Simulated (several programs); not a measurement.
## What each method gives for SnClI (Janus 2H monolayer)

A free-standing Janus 2H monolayer of SnClI, relaxed with r2SCAN in the unnamed code, was computed with several methods. In-plane lattice: a = 4.226 Å, b = 4.226 Å, γ = 120.0°; thickness between the outer nuclei 3.69 Å. Sn has 3 Cl at 2.92 Å and 3 I at 3.21 Å; Cl has 3 Sn at 2.92 Å; I has 3 Sn at 3.21 Å. The structure was generated, not taken from experiment, and needn't be the ground state; spin polarisation is off.

```cif
data_structure
_symmetry_space_group_name_H-M 'P 1'
_symmetry_Int_Tables_number 1
_cell_length_a 4.2259
_cell_length_b 4.2259
_cell_length_c 30.4592
_cell_angle_alpha 90.000
_cell_angle_beta 90.000
_cell_angle_gamma 120.000
_cell_volume 471.08
loop_
_atom_site_label
_atom_site_type_symbol
_atom_site_fract_x
_atom_site_fract_y
_atom_site_fract_z
_atom_site_occupancy
Sn1 Sn 0.33333 0.66667 0.30069 1
Cl1 Cl 0.66667 0.33333 0.35337 1
I1 I 0.66667 0.33333 0.23237 1
```
Periodic in the plane only; c spans the vacuum.

Gaps and times are for a single point on this cell. Times are rough, from shared hosts (Arm Neoverse V2), and each method has its own mesh and cell size. PM6 (MOPAC), PM7 (MOPAC), GFN1-xTB (tblite), GFN2-xTB (tblite) treat a cluster of cells at its zone centre, which samples few k points: where these miss a band edge, the gap comes out too large for that reason alone. Gaps from k meshes are read at a limited set of points (mesh, symmetry points, PBE's band edges), so each method's own least gap may be somewhat smaller. xTB and the PM methods were fitted mostly to molecules, and can miss a solid's gap by electronvolts. Minimal bases can be far off for gaps. Times of the plane-wave rungs are withheld (a dash), since they come from other jobs, hosts and meshes; the meshes of hybrids and Hartree-Fock don't converge their gaps to the digits shown. GLLB-SC's gap includes the derivative discontinuity. d marks a direct gap, i an indirect one (no mark: not told apart), a dash a value that wasn't computed or didn't pass its checks.

| method | kind | gap (eV) | atoms computed | processor time |
| --- | --- | --- | --- | --- |
| GFN1-xTB (tblite) | tight binding | 4.10 | cluster | – |
| PM7 (MOPAC) | semi-empirical | 7.29 | cluster | – |
| GFN2-xTB (tblite) | tight binding | 3.88 | cluster | – |
| PM6 (MOPAC) | semi-empirical | 6.39 | cluster | – |
| light PBE (260 eV, its own mesh) | light plane-wave | 2.53 i | 3 | 5.2 s |
| PBE/single zeta (GPAW) | small basis | 2.64 i | 3 | – |
| PBE | semilocal | 2.52 i | 3 | – |
| LDA | semilocal | 2.42 i | 3 | – |
| r2SCAN | semilocal | 2.72 i | 3 | – |
| GLLB-SC (GPAW) | model potential | 4.02 | 3 | – |
| PBE+SOC | semilocal | 2.31 i | 3 | – |
| PBE0 | hybrid | 3.88 i | 3 | – |
| HSE06 | hybrid | 3.19 i | 3 | – |
| LC-ωPBE | hybrid | 7.58 i | 3 | – |
| r2SCAN0 | hybrid | 4.01 i | 3 | – |

Against HSE06 (3.19 eV) the nearest gap at the points sampled is that of r2SCAN (-0.47 eV) and the farthest that of LC-ωPBE (+4.39 eV). HSE06 is only a yardstick of convenience, and nearness to it can be luck.

Only the rows marked +SOC include spin-orbit coupling.
